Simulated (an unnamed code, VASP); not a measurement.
# One cell, several codes and potentials: LaGeRh

System: LaGeRh (dumbbells prototype, strained and with displaced atoms), 3 atoms in the cell.

```
CELL_PARAMETERS angstrom
-3.59836 -0.12405 3.42433
-0.02836 3.27324 3.27191
-3.48710 3.31438 -0.01278
ATOMIC_POSITIONS crystal
La 0.74840 0.25686 0.02650
Rh 0.20311 0.59782 0.43150
Ge 0.30763 0.79862 0.70412
```

All runs use PBE with spin–orbit coupling; k-mesh 2×2×2 shifted by (0.5, 0.5, 0.5) steps; Fermi–Dirac smearing of 0.15 eV. VASP pressures are printed at a fixed basis; the unnamed code's pressures include its basis correction.

```
                         run  pressure (GPa)  Fx on Rh2 (eV/Å)
The unnamed code hand-made PAW, 820 eV            3.93             1.574
 VASP, La/Rh_pv/Ge_d, 403 eV            3.59             1.588
 VASP, La/Rh_pv/Ge_d, 680 eV            3.90             1.589
```

Question: What does the all-electron calculation give for these quantities?

Answer: unnamed-code all-electron LAPW: pressure 3.91 GPa, Fx on Rh2 1.571 eV/Å. All forces:

```csv
atom,Fx (eV/Å),Fy (eV/Å),Fz (eV/Å)
La1,-1.353,0.777,-0.408
Rh2,1.571,-1.114,-0.424
Ge3,-0.218,0.338,0.831
```

The k-mesh is coarse, so these values belong to this mesh and can lie far from the converged ones. The elements were drawn onto a prototype; most such cells aren't known phases.

Launch command: `vasp_ncl`.
